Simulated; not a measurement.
# Charge transition levels of H started in the widest void in cubic perovskite SrHfO3

Supercell of 41 atoms (a = 8.211 Å, b = 8.211 Å, c = 8.211 Å, α = 90.00°, β = 90.00°, γ = 90.00°), the single k point (¼, ¼, ¼) without its symmetry partners, the program with PAW and plane waves, without spin–orbit coupling. Each charge state was relaxed with PBEsol; other functionals are single points on PBEsol atoms; where several starts ran, each row takes the lowest. The valence top and gap of the host come from its small cell on a dense mesh, with the band extrema sought between the mesh points, lined up by the mean potential. Energies hold the monopole and alignment terms (assumed dielectric constant 26) and put the Fermi level at the host's valence top.

PBEsol (host gap 3.72 eV):

| charge | energy less that of q = +1 (eV) | moment (μB) | nearest atoms to the placed atom or the middle of the vacant sites (Å) |
| --- | --- | --- | --- |
| +1 | 0.000 | 0 (no spin) | O 1.01, O 1.83, Sr 2.29, Sr 2.36, O 2.49, O 2.53 |
| 0 | 4.073 | 1.0 | O 1.74, O 2.22, O 2.24, Hf 2.28, Hf 2.34, Sr 2.37 |
| −1 | 5.508 | 0 (no spin) | O 2.14, Hf 2.16, Hf 2.18, Sr 2.31, O 2.37, O 2.37 |

(1) Where do the PBEsol transition levels lie? A level (q/q′) is [E(q′) − E(q)]/(q − q′).

HSE06 (host gap 5.38 eV):

```
charge  energy less that of q = +1 (eV)  moment (μB)  nearest atoms to the placed atom or the middle of the vacant sites (Å)
    +1                            0.000  0 (no spin)                        O 1.01, O 1.83, Sr 2.29, Sr 2.36, O 2.49, O 2.53
     0                            5.244          1.0                       O 1.74, O 2.22, O 2.24, Hf 2.28, Hf 2.34, Sr 2.37
    −1                            7.598  0 (no spin)                       O 2.14, Hf 2.16, Hf 2.18, Sr 2.31, O 2.37, O 2.37
```

(2) Where do the HSE06 transition levels lie? A level (q/q′) is [E(q′) − E(q)]/(q − q′).

(3) By HSE06 the formation energies against the elements at the valence top are -3.74 eV (q = +1), 1.50 eV (q = 0), 3.85 eV (q = −1). Which of these states is stable with the Fermi level 2.69 eV above the valence top?

Each state relaxed from few starts and may have missed a lower structure; the structure can change with the charge, also beyond the atoms listed.

The ideal cubic host may itself distort around the defect, which enters these energies.

Results:

(1) Among the charges computed, from the valence top: (+1/−1) at 2.75 eV. The state 0 is never the lowest among those computed.

(2) Among the charges computed, from the valence top: (+1/−1) at 3.80 eV. The state 0 is never the lowest among those computed.

(3) E(q) + q·E_F gives -1.05 eV (q = +1), 1.50 eV (q = 0), 1.16 eV (q = −1), so q = +1 (charges beyond the list could lie lower).

Interstitial hydrogen behaves as an amphoteric, negative-U centre among the configurations computed: both functionals give a direct (+1/−1) transition in the upper part of the gap, with the neutral state never lowest. The structures suggest why. The proton forms a hydroxyl bond to a lattice oxygen at 1.01 Å, while in the negative state this bond is gone and hydrogen lies near two Hf ions, as expected for a weakly bound, bridging hydride. The neutral centre has neither the strong O–H bond nor the full electrostatic stabilisation of a hydride among cations, so bonding and lattice relaxation probably outweigh the cost of pairing two electrons on hydrogen.

The higher HSE06 level, 3.80 eV against 2.75 eV, probably reflects in large part a lower valence top. Hydrogen thus acts as a donor over most of the gap, but electron-rich conditions favour the compensating negative state, which argues against simple shallow-donor behaviour. Whether hydride would instead prefer an oxygen vacancy remains open.

Wall times: PBEsol single point (7 runs), 0.3 to 10 s each on 7 to 8 threads, plus one NVIDIA GB200 or GB300 GPU for 4 of the runs; HSE06 single point (10 runs), 2.8 s to 2 min each on 7 to 8 threads, plus one NVIDIA GB200 or GB300 GPU for 7 of the runs; PBEsol relaxation (3 runs, 41 atoms), 9 to 11 s each on one NVIDIA GB200 GPU, with 8 threads. They ran on 7 to 8 threads of Arm Neoverse V2 (where recorded), plus one NVIDIA GB200 or GB300 GPU for 14 of the runs. Launch command of the longest: `dft run in.yaml --threads 7 --pin off --max-ram 13300MiB --runs-dir r --events-out ev --progress --plain`. The times give a sense of scale, and aren't a controlled comparison. Some machines were shared, so the times are rough. The program was a development build.
